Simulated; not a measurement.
# How much does Ni in Cu(111), 2x2 scatter?

How strong a scatterer is Ni in Cu(111), 2x2, and does relaxation matter?

Calculated with an electronic-structure code; plane-wave DFT, PBE, PAW files, collinear spin; ballistic transport by layer matching (Landauer), zero bias; PAW set soft_1, in the first sound run; inputs show where later runs differ.

## Step 1: Set-up

The cell holds 44 atoms: 43 Cu and 1 Ni. Cell: a = 5.112 Å, b = 5.112 Å, c = 23.005 Å, α = 86.8°, β = 93.2°, γ = 120.0°. It derives from Cu. Regions: lead, 24 atoms (24 Cu); scattering region, 20 atoms (19 Cu and 1 Ni). The structure is stacked along c, and the current runs across the ab planes.

## Step 2: Transmission at ideal sites

The defect sits in one plane of the supercell, all atoms on ideal sites; the layers about the cell's end are the lead. The mesh across the current, 12×12, is finer than the density's, because channels open and close sharply across the zone. Energies from -0.1 to 0.1 eV in steps of 0.05 eV are too few for the program's thermal sum, so it prints no conductance; for a metal the transmission near the Fermi level serves, at a fraction of the cost.

input.yaml reads:

```yaml
crystal:
  lattice:
    - [5.1123254594, 0.0, 0.0]
    - [-2.5561627297, 4.4274037203, 0.0]
    - [-1.2780813649, 0.73790062, 22.9580794202]
  atoms:
    - { symbol: Cu, position: [0.0075757576, 0.9924242424, 0.0454545455] }
    - { symbol: Cu, position: [0.0075757576, 0.4924242424, 0.0454545455] }
    - { symbol: Cu, position: [0.5075757576, 0.9924242424, 0.0454545455] }
    - { symbol: Cu, position: [0.5075757576, 0.4924242424, 0.0454545455] }
    - { symbol: Cu, position: [0.1893939394, 0.3106060606, 0.1363636364] }
    - { symbol: Cu, position: [0.1893939394, 0.8106060606, 0.1363636364] }
    - { symbol: Cu, position: [0.6893939394, 0.3106060606, 0.1363636364] }
    - { symbol: Cu, position: [0.6893939394, 0.8106060606, 0.1363636364] }
    - { symbol: Cu, position: [0.3712121212, 0.1287878788, 0.2272727273] }
    - { symbol: Cu, position: [0.3712121212, 0.6287878788, 0.2272727273] }
    - { symbol: Cu, position: [0.8712121212, 0.1287878788, 0.2272727273] }
    - { symbol: Cu, position: [0.8712121212, 0.6287878788, 0.2272727273] }
    - { symbol: Cu, position: [0.053030303, 0.946969697, 0.3181818182] }
    - { symbol: Cu, position: [0.053030303, 0.446969697, 0.3181818182] }
    - { symbol: Cu, position: [0.553030303, 0.946969697, 0.3181818182] }
    - { symbol: Cu, position: [0.553030303, 0.446969697, 0.3181818182] }
    - { symbol: Cu, position: [0.2348484848, 0.2651515152, 0.4090909091] }
    - { symbol: Cu, position: [0.2348484848, 0.7651515152, 0.4090909091] }
    - { symbol: Cu, position: [0.7348484848, 0.2651515152, 0.4090909091] }
    - { symbol: Cu, position: [0.7348484848, 0.7651515152, 0.4090909091] }
    - { symbol: Ni, position: [0.4166666667, 0.0833333333, 0.5], spin: 1.0 }
    - { symbol: Cu, position: [0.4166666667, 0.5833333333, 0.5] }
    - { symbol: Cu, position: [0.9166666667, 0.0833333333, 0.5] }
    - { symbol: Cu, position: [0.9166666667, 0.5833333333, 0.5] }
    - { symbol: Cu, position: [0.0984848485, 0.9015151515, 0.5909090909] }
    - { symbol: Cu, position: [0.0984848485, 0.4015151515, 0.5909090909] }
    - { symbol: Cu, position: [0.5984848485, 0.9015151515, 0.5909090909] }
    - { symbol: Cu, position: [0.5984848485, 0.4015151515, 0.5909090909] }
    - { symbol: Cu, position: [0.2803030303, 0.2196969697, 0.6818181818] }
    - { symbol: Cu, position: [0.2803030303, 0.7196969697, 0.6818181818] }
    - { symbol: Cu, position: [0.7803030303, 0.2196969697, 0.6818181818] }
    - { symbol: Cu, position: [0.7803030303, 0.7196969697, 0.6818181818] }
    - { symbol: Cu, position: [0.4621212121, 0.0378787879, 0.7727272727] }
    - { symbol: Cu, position: [0.4621212121, 0.5378787879, 0.7727272727] }
    - { symbol: Cu, position: [0.9621212121, 0.0378787879, 0.7727272727] }
    - { symbol: Cu, position: [0.9621212121, 0.5378787879, 0.7727272727] }
    - { symbol: Cu, position: [0.1439393939, 0.8560606061, 0.8636363636] }
    - { symbol: Cu, position: [0.1439393939, 0.3560606061, 0.8636363636] }
    - { symbol: Cu, position: [0.6439393939, 0.8560606061, 0.8636363636] }
    - { symbol: Cu, position: [0.6439393939, 0.3560606061, 0.8636363636] }
    - { symbol: Cu, position: [0.3257575758, 0.1742424242, 0.9545454545] }
    - { symbol: Cu, position: [0.3257575758, 0.6742424242, 0.9545454545] }
    - { symbol: Cu, position: [0.8257575758, 0.1742424242, 0.9545454545] }
    - { symbol: Cu, position: [0.8257575758, 0.6742424242, 0.9545454545] }
magnetization:
  spin_polarized: true
kpoints:
  mp_grid: { grid: [5, 5, 1] }
hamiltonian:
  xc: pbe
  pseudopotentials: { kind: paw, paw: { folder: soft_1 } }
scf:
  occupations: { method: fermi_dirac, width: 0.1 }
output:
  transmission: { leads: [[0, 4]], kmesh: [12, 12], e_range: [-0.1, 0.1], de: 0.05 }
  write_potential: true
  write_density: true
  volumetric_format: npy
  elf: true
```

Started as:

```console
$ dft run input.yaml --threads 4 --pin off --max-ram 15360MiB --backend cpu --events-out ev --progress --plain --runs-dir out
```

Numbers of over 12 decimals in the logs are rounded to 6 here.

Output:

```text
Engine: dft, aarch64-unknown-linux-gnu
Pseudopotentials: kind: paw
Pseudopotential: Cu, paw, valence charge 19, recommended cutoff 420 eV (normal), soft_1/Cu.paw
Pseudopotential: Ni, paw, valence charge 18, recommended cutoff 420 eV (normal), soft_1/Ni.paw
Functional definition: PBE
  parameter kappa = 0.804
  parameter beta = 0.066725
  exchange = pbe_x(kappa = kappa, mu = beta*pi^2/3)
  correlation = pbe_c(beta = beta)
Crystal: 44 atoms, lattice volume = 519.641 Å³
Basis set: ecut = 420 eV, 10219 PW (Γ)
Bands: 502, of which v1, the nominal top of the filled ones, is band 418 counted from 1 (417 counted from 0)
Symmetry: 4 space group operations
Space group: C2/m (ITA 12), of the structure as read, at distance tolerance 8.0e-5 Å
Magnetic group: BNS 12.58 (UNI 65), of the structure as read, at distance tolerance 8.0e-5 Å
k-points: 9 of 25
Non-local potential: Cu, projectors of the file, l = 0: 3, l = 1: 2, l = 2: 3, l = 3: 1
Non-local potential: Ni, projectors of the file, l = 0: 3, l = 1: 2, l = 2: 3, l = 3: 1
PAW form: soft (Blöchl's): semilocal exchange-correlation on the pseudo side does not see the compensation charge
PAW one-centre angular grid: Cu, 590 points (default); XC on 64 Gauss nodes
PAW one-centre angular grid: Ni, 590 points (default); XC on 64 Gauss nodes
Initial density: superposition of atomic densities (chi_scale 0.1, normalization cell)
Starting moments: Σ|m| = 1 μB on 1 of 44 sites
Initial wavefunctions: pseudopotential atomic-orbital guess
Functional: x = pbe(κ = 0.804, μ = 0.219515), c = pbe(β = 0.066725)
SCF iter   1: F=—  HF=-290761.275484 eV  |F-HF|=—  |Δ(HF+E_count)|=         —  Δρ=1.40e-1 (↑1.36e-1 ↓1.40e-1)  dr2=2.49e2  dr2_m=1.64e0  M=0.096 μB ∫|m|=0.142 μB  β_m=0.30  ethr=3.10e-3  ⟨swp⟩=4.6  Hψ=27207  notcnv=0  defer=17
Mixer restart at iter 1: flushing history
preconditioner: auto → Kerker (q_TF=auto, 2.953 Å⁻¹)  [metal: Δε(μ)=0.006 eV  Ē_g=9.093 eV  σ=0.100 eV  W_gap=0.02  n_scr=240 (ndim 8)  ℏωp=35.8 eV  f_vac=0.000  D(μ)=24.66/eV (n_scr^D=234)]
spin=Collinear: Kerker preconditioning applied to the charge; magnetization (m = ρ↑ − ρ↓) channel mixes plain (no charge-response kernel on spin).
SCF iter   2: F=—  HF=-290731.053543 eV  |F-HF|=—  |Δ(HF+E_count)|=    3.02e1  Δρ=3.20e-2 (↑3.20e-2 ↓3.19e-2)  dr2=1.91e1  dr2_m=8.13e-1  M=0.091 μB ∫|m|=0.139 μB  β_m=0.34  ethr=3.10e-3  ⟨swp⟩=2.0  Hψ=18308  notcnv=0  defer=1066
SCF iter   3: F=—  HF=-290725.857145 eV  |F-HF|=—  |Δ(HF+E_count)|=    5.20e0  Δρ=3.12e-2 (↑2.75e-2 ↓3.12e-2)  dr2=1.82e1  dr2_m=3.78e-1  M=0.052 μB ∫|m|=0.088 μB  β_m=0.45  ethr=2.28e-3  ⟨swp⟩=2.0  Hψ=10690  notcnv=0  defer=1124
SCF iter   4: F=—  HF=-290721.618670 eV  |F-HF|=—  |Δ(HF+E_count)|=    4.24e0  Δρ=9.81e-3 (↑9.81e-3 ↓8.22e-3)  dr2=1.59e0  dr2_m=1.41e-2  M=0.012 μB ∫|m|=0.034 μB  β_m=0.51  ethr=2.18e-3  ⟨swp⟩=2.0  Hψ=10028  notcnv=0  defer=1124
SCF iter   5: F=—  HF=-290722.276592 eV  |F-HF|=—  |Δ(HF+E_count)|=   6.58e-1  Δρ=8.77e-3 (↑6.98e-3 ↓8.77e-3)  dr2=1.53e0  dr2_m=1.07e-2  M=0.010 μB ∫|m|=0.022 μB  β_m=0.57  ethr=1.90e-4  ⟨swp⟩=2.0  Hψ=17230  notcnv=0  defer=1132
SCF iter   6: F=—  HF=-290722.612943 eV  |F-HF|=—  |Δ(HF+E_count)|=   3.36e-1  Δρ=5.36e-3 (↑5.36e-3 ↓4.29e-3)  dr2=3.72e-1  dr2_m=5.71e-3  M=0.009 μB ∫|m|=0.018 μB  β_m=0.52  ethr=1.83e-4  ⟨swp⟩=2.0  Hψ=13887  notcnv=0  defer=1132
SCF iter   7: F=—  HF=-290722.574008 eV  |F-HF|=—  |Δ(HF+E_count)|=   3.89e-2  Δρ=3.18e-3 (↑3.18e-3 ↓2.05e-3)  dr2=9.73e-2  dr2_m=2.12e-3  M=0.008 μB ∫|m|=0.016 μB  β_m=0.61  ethr=4.46e-5  ⟨swp⟩=2.0  Hψ=16821  notcnv=0  defer=1132
SCF iter   8: F=—  HF=-290722.597645 eV  |F-HF|=—  |Δ(HF+E_count)|=   2.36e-2  Δρ=8.35e-4 (↑8.35e-4 ↓7.48e-4)  dr2=1.42e-2  dr2_m=7.92e-5  M=0.003 μB ∫|m|=0.006 μB  β_m=0.70  ethr=1.17e-5  ⟨swp⟩=2.0  Hψ=15792  notcnv=0  defer=1132
SCF iter   9: F=—  HF=-290722.599062 eV  |F-HF|=—  |Δ(HF+E_count)|=   1.42e-3  Δρ=5.31e-4 (↑5.31e-4 ↓5.23e-4)  dr2=7.35e-3  dr2_m=8.52e-7  M=-0.000 μB ∫|m|=0.001 μB  β_m=0.62  ethr=1.70e-6  ⟨swp⟩=2.0  Hψ=16771  notcnv=0  defer=1132
[...]
SCF iter  15: F=—  HF=-290722.598671 eV  |F-HF|=—  |Δ(HF+E_count)|=   3.69e-6  Δρ=2.06e-5 (↑2.06e-5 ↓1.84e-5)  dr2=1.94e-5  dr2_m=3.88e-7  M=-0.000 μB ∫|m|=0.000 μB  β_m=0.44  ethr=1.76e-9  ⟨swp⟩=2.0  Hψ=15796  notcnv=0  defer=1132
SCF iter  16: F=—  HF=-290722.598672 eV  |F-HF|=—  |Δ(HF+E_count)|=   5.85e-7  Δρ=1.64e-5 (↑1.15e-5 ↓1.64e-5)  dr2=5.51e-6  dr2_m=3.85e-8  M=-0.000 μB ∫|m|=0.000 μB  β_m=0.50  ethr=1.76e-9  ⟨swp⟩=2.0  Hψ=15680  notcnv=0  defer=1132
SCF iter  17: F=—  HF=-290722.598671 eV  |F-HF|=—  |Δ(HF+E_count)|=   8.02e-7  Δρ=7.28e-6 (↑7.28e-6 ↓6.58e-6)  dr2=1.40e-6  dr2_m=1.42e-9  M=0.000 μB ∫|m|=0.000 μB  β_m=0.53  ethr=6.60e-10  ⟨swp⟩=2.0  Hψ=9386  notcnv=0  defer=1132
SCF iter  18: F=—  HF=-290722.598671 eV  |F-HF|=—  |Δ(HF+E_count)|=   3.33e-7  Δρ=1.10e-5 (↑1.10e-5 ↓1.02e-5)  dr2=1.66e-6  dr2_m=2.29e-9  M=-0.000 μB ∫|m|=0.000 μB  β_m=0.41  ethr=1.68e-10  ⟨swp⟩=2.0  Hψ=15798  notcnv=0  defer=1132
SCF iter  19: F=—  HF=-290722.598671 eV  |F-HF|=—  |Δ(HF+E_count)|=   6.35e-8  Δρ=5.74e-6 (↑5.74e-6 ↓4.12e-6)  dr2=4.15e-7  dr2_m=4.15e-9  M=-0.000 μB ∫|m|=0.000 μB  β_m=0.44  ethr=1.68e-10  ⟨swp⟩=2.0  Hψ=15942  notcnv=0  defer=1132
SCF iter  20: F=—  HF=-290722.598671 eV  |F-HF|=—  |Δ(HF+E_count)|=   2.53e-8  Δρ=2.07e-6 (↑2.07e-6 ↓1.87e-6)  dr2=5.64e-8  dr2_m=1.70e-10  M=-0.000 μB ∫|m|=0.000 μB  β_m=0.44  ethr=4.97e-11  ⟨swp⟩=2.0  Hψ=15745  notcnv=0  defer=1132
SCF iter  21: F=—  HF=-290722.598671 eV  |F-HF|=—  |Δ(HF+E_count)|=   1.99e-8  Δρ=1.60e-6 (↑1.60e-6 ↓1.43e-6)  dr2=4.26e-8  dr2_m=6.57e-11  M=-0.000 μB ∫|m|=0.000 μB  β_m=0.55  ethr=6.75e-12  ⟨swp⟩=2.0  Hψ=12621  notcnv=0  defer=1132
SCF iter  22: F=—  HF=-290722.598671 eV  |F-HF|=—  |Δ(HF+E_count)|=   2.39e-8  Δρ=1.41e-6 (↑1.15e-6 ↓1.41e-6)  dr2=4.12e-8  dr2_m=9.99e-11  M=0.000 μB ∫|m|=0.000 μB  β_m=0.49  ethr=5.10e-12  ⟨swp⟩=2.0  Hψ=15790  notcnv=0  defer=1132
SCF iter  23: F=—  HF=-290722.598671 eV  |F-HF|=—  |Δ(HF+E_count)|=   3.49e-9  Δρ=4.50e-7 (↑3.41e-7 ↓4.50e-7)  dr2=6.59e-9  dr2_m=6.28e-11  M=0.000 μB ∫|m|=0.000 μB  β_m=0.52  ethr=4.93e-12  ⟨swp⟩=2.0  Hψ=15770  notcnv=0  defer=1132
SCF iter  24: F=-290722.598671 eV  HF=-290722.598671 eV  |F-HF|=8.17e-8  |Δ(HF+E_count)|=   5.88e-9  Δρ=1.73e-6 (↑1.67e-6 ↓1.73e-6)  dr2=8.58e-8  dr2_m=5.83e-12  M=0.000 μB ∫|m|=0.000 μB  ethr=1.00e-12  ⟨swp⟩=6.8  Hψ=34681  notcnv=0
SCF 1 converged in 24 iterations: F = -290722.598671 eV  dr2 = 8.58e-8
  greatest PAW one-centre occupation: 1.001 electrons in one spin orbital (limit 2), on the Ni atom at site 20 (counted from 0), in its partial waves of l = 1
WARN: the starting moments were not kept: the SCF closed with an absolute magnetisation of 2.4e-6 μB, where they sum to 1 μB in size (1 site). That is at most 0.1 of that sum. Measured as dr2_m measures the in/out step, that magnetisation stands 6.0e-12 eV from none, at or under the dr2_threshold of 1.0e-7 eV: it is no larger than a step whose dr2_m would equal this threshold. The system may hold no moment; this SCF  [...]
transmission: 303 of 3010 steps passed
transmission: 602 of 3010 steps passed
[...]
transmission: 3010 of 3010 steps passed
SCF converged after 24 iterations
Magnetization: 0.0000 μB (417.5000 up, 417.5000 down)
Absolute magnetization: 0.0000 μB (∫|ρ↑−ρ↓|, with the PAW one-centre terms)
Spin contamination: 0.0000 ħ² per cell (⟨S²⟩ above its minimum at these occupations)
Per-site moments (μB) at R_I (Å): [(1.3888569374978913e-9, 1.054417), (4.0992933651850987e-10, 1.054417), (1.2089894513567855e-9, 1.054417), (1.3888563070050106e-9, 1.054417), (2.681273016963702e-10, 1.054417), (8.540181543957021e-10, 1.054417), (8.540181722863283e-10, 1.054417), (9.925238509607076e-10, 1.054417), (-1.501285709427807e-9, 1.054417), (2.132928493293683e-9, 1.054417), (2.132928323042332e-9, 1.054417), ( [...]
Free energy (F): -290722.598671 eV
Harris-Foulkes:  -290722.598671 eV  (|F-HF|=8.17e-8)
Internal energy: -290722.022806 eV  (E = F + TS)
E sigma→0 (E₀):  -290722.310738 eV
Entropy (-TS):   -0.575866 eV (-13.088 meV/atom)
Fermi energy:    16.295099 eV
--- Per-component energies (eV) ---
  E_band       = -16112.346908
  E_kinetic    = 11593.471754
  E_local      = -196560.556617  (includes V_loc(G=0)·N_el)
  E_nonlocal   = 38134.965768
  E_hartree    = 83577.704792
  E_xc         = -3080.255318
  E_vxc        = -3977.329795  (∫ρ·V_xc dr)
  E_paw        = -79690.543354  (= ΣΔE_a)
  E_vpaw       = -32458.357155  (= ΣTr[D̂ρ^β])
  E_aug_tail   = 0.045171  (compensation charges beyond the density's cutoff)
  E_ewald      = -144696.855001
  E_smearing   = -0.575866  (= −TS)
  E_closure    = -0.000000  (closes the sum)
  Σ components = -290722.598671   (vs F -290722.598671, Δ=0.00e0)
--- Band table (eV; the first three rows and the last of 18) ---
  k-point 0 ↑: bands = [... 414 lower, 16.1847, 16.5809, 16.6158, 16.9219, 16.9397, 16.9573, 16.9811, 17.1879, ... 80 higher]
  k-point 1 ↑: bands = [... 414 lower, 16.0860, 16.1036, 16.1763, 16.2583, 16.3568, 16.3713, 16.4029, 16.5350, ... 80 higher]
  k-point 2 ↑: bands = [... 414 lower, 16.0914, 16.1130, 16.1923, 16.2729, 16.3599, 16.5167, 16.7112, 16.8147, ... 80 higher]
  k-point 8 ↓: bands = [... 414 lower, 16.1178, 16.1943, 16.1973, 16.2431, 16.3123, 16.4508, 16.4832, 16.5941, ... 80 higher]
--- Transmission ---
  basis      : 199 plane waves across, 35 finite elements along
  points     : 43, standing for a mesh of 12 x 12
  energies   : 5 from -0.100000 to 0.100000 eV about the Fermi level, 0.050000 eV apart; the leads are filled to 0.000000 eV, and channels, transmission and decay are at 0.000000 eV
  crystal 0  : Cu4, at the sites [0, 4], period 2.0871 Å, over 20.87 Å; its Hamiltonian steps by up to 2.8 meV
    offset         : up to 0.0000 Å between an atom of the period and one for which it stands
    channels       : 3.145833e0 up, 3.145833e0 down
    conductance    : none, the energies end too early or step too widely for 300 K: set another output.transmission.e_range or a lower de, or, where they end at an eighth of basis.ecutwfc, a higher one
  junction   : crystal 0 to crystal 0, 0.70 to 21.57 Å
    transmission   : 2.964708e0 up, 2.964708e0 down
    conductance    : none, the energies end too early or step too widely for 300 K: set another output.transmission.e_range or a lower de, or, where they end at an eighth of basis.ecutwfc, a higher one
```

Elapsed: 16 min, on 4 threads of Arm Neoverse V1, shared host; peak memory 6.4 GiB.

The column dr2 measures how far the density is from self-consistency, as an energy; F and HF (Harris–Foulkes) agree once it is small.

Numbers from this step:

```yaml
free_energy: -290722.5987 eV
energy_at_zero_smearing: -290722.3107 eV
fermi_energy: 16.30 eV
cell_area: 22.63 Å²
transmission_spin_up: 2.965
transmission_spin_down: 2.965
open_channels_spin_up: 3.146
open_channels_spin_down: 3.146
step_of_the_lead_s_potential: 2.8 meV
```

Per spin. Table of transmission, zone mean, T up = T down by energy, zero at the Fermi level:

```csv
energy (eV),"transmission, zone mean, T up = T down"
-0.1000,2.93
-0.0500,2.95
0.0000,2.96
0.0500,2.97
0.1000,2.97
```

Per spin. The open channels, zone mean, lead up = lead down stays at 3.15 for energy from -0.1 to 0.1 eV.

Transmission over k1 and k2. At 0.0000 eV from the Fermi level, spin up.

Values, 12 rows by 12 columns:
```
2.88 3.16 2.89 2.91 2.91 2.89 3.16 2.88 2.89 2.88 2.88 2.89
2.89 2.89 3.37 2.91 2.93 2.91 3.37 2.89 2.89 2.87 2.87 2.88
2.89 2.91 2.91 3.66 2.91 2.91 3.66 2.91 2.91 2.89 2.87 2.88
2.89 2.91 2.93 2.91 2.95 2.81 2.95 2.90 2.93 2.91 2.89 2.89
2.88 2.89 2.91 2.91 2.81 2.97 2.97 2.81 2.90 2.91 2.89 2.88
3.09 3.16 3.37 3.66 2.95 2.97 2.94 2.97 2.95 3.66 3.37 3.16
2.88 2.88 2.89 2.91 2.90 2.81 2.97 2.97 2.81 2.91 2.91 2.89
2.89 2.89 2.89 2.91 2.93 2.90 2.95 2.81 2.95 2.91 2.93 2.91
2.89 2.88 2.87 2.89 2.91 2.91 3.66 2.91 2.91 3.66 2.91 2.91
2.89 2.88 2.87 2.87 2.89 2.89 3.37 2.91 2.93 2.91 3.37 2.89
2.88 2.89 2.88 2.88 2.89 2.88 3.16 2.89 2.91 2.91 2.89 3.16
3.10 2.88 2.89 2.89 2.89 2.88 3.09 2.88 2.89 2.89 2.89 2.88
```
Columns: k1 (b1) from -0.5 to 0.417; rows upwards: k2 (b2) from -0.5 to 0.417.

Open channels over k1 and k2. At 0.0000 eV from the Fermi level, spin up.

Values, 12 rows by 12 columns:
```
3.00 4.00 3.00 3.00 3.00 3.00 4.00 3.00 3.00 3.00 3.00 3.00
3.00 3.00 4.00 3.00 3.00 3.00 4.00 3.00 3.00 3.00 3.00 3.00
3.00 3.00 3.00 4.00 3.00 3.00 4.00 3.00 3.00 3.00 3.00 3.00
3.00 3.00 3.00 3.00 3.00 3.00 3.00 3.00 3.00 3.00 3.00 3.00
3.00 3.00 3.00 3.00 3.00 3.00 3.00 3.00 3.00 3.00 3.00 3.00
4.00 4.00 4.00 4.00 3.00 3.00 3.00 3.00 3.00 4.00 4.00 4.00
3.00 3.00 3.00 3.00 3.00 3.00 3.00 3.00 3.00 3.00 3.00 3.00
3.00 3.00 3.00 3.00 3.00 3.00 3.00 3.00 3.00 3.00 3.00 3.00
3.00 3.00 3.00 3.00 3.00 3.00 4.00 3.00 3.00 4.00 3.00 3.00
3.00 3.00 3.00 3.00 3.00 3.00 4.00 3.00 3.00 3.00 4.00 3.00
3.00 3.00 3.00 3.00 3.00 3.00 4.00 3.00 3.00 3.00 3.00 4.00
4.00 3.00 3.00 3.00 3.00 3.00 4.00 3.00 3.00 3.00 3.00 3.00
```
Columns: k1 (b1) from -0.5 to 0.417; rows upwards: k2 (b2) from -0.5 to 0.417.

Transmission over k1 and k2. At 0.0000 eV from the Fermi level, spin down.

Values, 12 rows by 12 columns:
```
2.88 3.16 2.89 2.91 2.91 2.89 3.16 2.88 2.89 2.88 2.88 2.89
2.89 2.89 3.37 2.91 2.93 2.91 3.37 2.89 2.89 2.87 2.87 2.88
2.89 2.91 2.91 3.66 2.91 2.91 3.66 2.91 2.91 2.89 2.87 2.88
2.89 2.91 2.93 2.91 2.95 2.81 2.95 2.90 2.93 2.91 2.89 2.89
2.88 2.89 2.91 2.91 2.81 2.97 2.97 2.81 2.90 2.91 2.89 2.88
3.09 3.16 3.37 3.66 2.95 2.97 2.94 2.97 2.95 3.66 3.37 3.16
2.88 2.88 2.89 2.91 2.90 2.81 2.97 2.97 2.81 2.91 2.91 2.89
2.89 2.89 2.89 2.91 2.93 2.90 2.95 2.81 2.95 2.91 2.93 2.91
2.89 2.88 2.87 2.89 2.91 2.91 3.66 2.91 2.91 3.66 2.91 2.91
2.89 2.88 2.87 2.87 2.89 2.89 3.37 2.91 2.93 2.91 3.37 2.89
2.88 2.89 2.88 2.88 2.89 2.88 3.16 2.89 2.91 2.91 2.89 3.16
3.10 2.88 2.89 2.89 2.89 2.88 3.09 2.88 2.89 2.89 2.89 2.88
```
Columns: k1 (b1) from -0.5 to 0.417; rows upwards: k2 (b2) from -0.5 to 0.417.

Open channels over k1 and k2. At 0.0000 eV from the Fermi level, spin down.

Ten even steps from '_' (3.00) to '@' (4.00):
```
__@@________@@__________
____@@______@@__________
______@@____@@__________
________________________
________________________
@@@@@@@@__________@@@@@@
________________________
________________________
____________@@____@@____
____________@@______@@__
____________@@________@@
@@__________@@__________
```
Columns: k1 (b1) from -0.5 to 0.417; rows upwards: k2 (b2) from -0.5 to 0.417.

ELF in the ca plane at fractional y = 0.083, with atoms of Ni and Cu within 0.2 Å of it. It is the smooth field of the valence electrons, not physical close to the nuclei.

Ten even steps from '0' (0.15) to '9' (0.94), each cell a mean:
```
10011000000100001111110036100111111111100130
10111003300111111111110024000110110000000000
00011002200110001100010000000000000000000000
10011000000000000000000000000000000000001000
10000000001000000000001100110000000000000000
10000110011000000000001000000000000000000000
10000000000000000000010023101100010001100141
10011000000100001111110179400111111111100130
10111003300111111111110178300110010000000000
00011002200110001100010022001000000000000000
10011000000000000000000000000000000000001000
10000000001000000000001100110000000000000000
10000110011000000000000000000000010000000000
10000000000000000000010000001100011001100141
```
Columns run along c (16.0 Å, from fractional 0.11 to 0.80 of the cell), rows up along a (5.1 Å). Atoms in or near the plane, at fractional coordinates: Ni at (0.50, 0.42), Cu at (0.50, 0.92), Cu at (0.77, 0.46), Cu at (0.77, 0.96).

(Part 1 of 3 ends here.)

[Logs are printed without paths, hosts, clocks, repeated set-up lines and the standing remarks that a program may print on its own settings, such as how far it seeks lower states.]

[Hosts, paths, dates, database ids (printed as entryN), source tags and the programs' standing remarks are cut or masked in the printed files.]
